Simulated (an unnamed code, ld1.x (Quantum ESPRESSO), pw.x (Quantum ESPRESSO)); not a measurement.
## From atom to crystal: ultrasoft potential for magnesium (Mg)

* Element: Mg
* Generator: ld1.x (Quantum ESPRESSO) 7.5
* Type: ultrasoft
* Functional: LDA (PW92)
* Relativity: scalar-relativistic
* Frozen core: [Ne]
* Valence charge: 2
* Reference configuration: 3s2 3p0
* Partial waves: 3s (bound): rcut 1.90, rcutus 2.34 bohr; 3s channel at 0.15 Ry: rcut 1.90, rcutus 2.34 bohr; 3p (bound, empty): rcut 2.62, rcutus 3.42 bohr; 3p channel at 0.65 Ry: rcut 2.62, rcutus 3.42 bohr; 3d channel at 0.35 Ry: rcut 2.62, rcutus 3.10 bohr
* Local potential: all-electron potential smoothed inside 2.48 bohr (lloc = -2)
* Core correction: Bessel-smoothed model core inside 2.35 bohr
* Augmentation charge: built from norm-conserving waves at rcut, not smoothed further

Crystal test: bcc Mg in pw.x 7.5, no spin, 13³ k-points, Fermi–Dirac smearing 0.01 Ry, cutoffs 40/600 Ry. The reference is all-electron LAPW (unnamed code) with the same functional, mesh and smearing; V0 and B0 come from Birch–Murnaghan fits to the pressures at five volumes. Errors are pseudo minus all-electron; Δ is the rms difference of the E(V) curves that follow from these fits, minima aligned, over ±6 % about the mean V0. Mesh and smearing are coarse, so the numbers serve the comparison and aren't converged zero-temperature values; the lattice is a test structure that the element need not adopt.

```tsv
V (Å³/atom)	P all-electron (GPa)	P pseudo (GPa)
20.498	2.38	2.32
21.038	1.20	1.15
21.577	0.17	0.13
22.116	-0.75	-0.78
22.656	-1.55	-1.57
```

All-electron: a0 = 3.513 Å (V0 = 21.67 Å³/atom), B0 = 38.2 GPa.

Pseudopotential: mean pressure error (GPa): -0.04; a0 (Å): 3.512; a0 error (%): -0.03; B0 error (%): -0.6; Δ (meV/atom): 0.2. The largest radius (3.42 bohr) exceeds half the bond length (2.87 bohr), so the spheres overlap, which is one possible source of error among others.

Q: At the middle volume, how do free energy and pressure move when the wave cutoff is lowered (ecutrho held at 600 Ry)?

A:

```
cutoff (Ry)  shift of F (meV/atom)  shift of P (GPa)
         18                   +0.2             +0.00
         24                   +0.1             +0.00
         32                   +0.0             +0.00
```

Input at the middle volume:

```
&control
  calculation='scf', prefix='x', pseudo_dir='./', outdir='./tmp', tstress=.true., disk_io='none'
/
&system
  ibrav=0, nat=1, ntyp=1, ecutwfc=40, ecutrho=600, nbnd=8,
  occupations='smearing', smearing='fd', degauss=0.01
/
&electrons
  conv_thr=1e-09, mixing_beta=0.4, electron_maxstep=70
/
ATOMIC_SPECIES
Mg 1.0 Mg.UPF
CELL_PARAMETERS angstrom
  -1.75378771 1.75378771 1.75378771
  1.75378771 -1.75378771 1.75378771
  1.75378771 1.75378771 -1.75378771
ATOMIC_POSITIONS crystal
Mg 0.0000 0.0000 0.0000
K_POINTS automatic
13 13 13 0 0 0
```

```bash
pw.x < Mg.scf.in > Mg.scf.out
```

Lines of the output:

```
Message from routine setup:
     using ibrav=0 with symmetry is DISCOURAGED, use correct ibrav instead
     lattice parameter (alat)  =       5.7403  a.u.
     unit-cell volume          =     145.6088 (a.u.)^3
     number of electrons       =         2.00
     number of Kohn-Sham states=            8
     kinetic-energy cutoff     =      40.0000  Ry
     charge density cutoff     =     600.0000  Ry
     scf convergence threshold =      1.0E-09
     Exchange-correlation= PW
     number of k points=    84  Fermi-Dirac smearing, width (Ry)=  0.0100
     iteration #  1     ecut=    40.00 Ry     beta= 0.40
     total energy              =      -2.10632460 Ry
     estimated scf accuracy    <       0.00340283 Ry
     iteration #  2     ecut=    40.00 Ry     beta= 0.40
     total energy              =      -2.10604697 Ry
     estimated scf accuracy    <       0.00118148 Ry
     iteration #  3     ecut=    40.00 Ry     beta= 0.40
     total energy              =      -2.10605655 Ry
     estimated scf accuracy    <       0.00000004 Ry
     iteration #  4     ecut=    40.00 Ry     beta= 0.40
     total energy              =      -2.10605658 Ry
     estimated scf accuracy    <          9.4E-09 Ry
     iteration #  5     ecut=    40.00 Ry     beta= 0.40
     the Fermi energy is     3.8463 ev
!    total energy              =      -2.10605658 Ry
     estimated scf accuracy    <          1.8E-10 Ry
     smearing contrib. (-TS)   =      -0.00211367 Ry
     The total energy is F=E-TS. E is the sum of the following terms:
     one-electron contribution =       1.32399505 Ry
     hartree contribution      =       0.00364825 Ry
     xc contribution           =      -1.23542598 Ry
     ewald contribution        =      -2.19616023 Ry
     convergence has been achieved in   5 iterations
          total   stress  (Ry/bohr**3)                   (kbar)     P=        1.28
     Message from routine punch:
     Nothing written, as per user request (disk_io='none')
```

The run at the middle volume (84 k-points, 5 iterations) took about 4.1 s on one core of a shared host (Intel(R) Xeon(R) 6975P-C, 32 threads, 124 GiB, load 12).
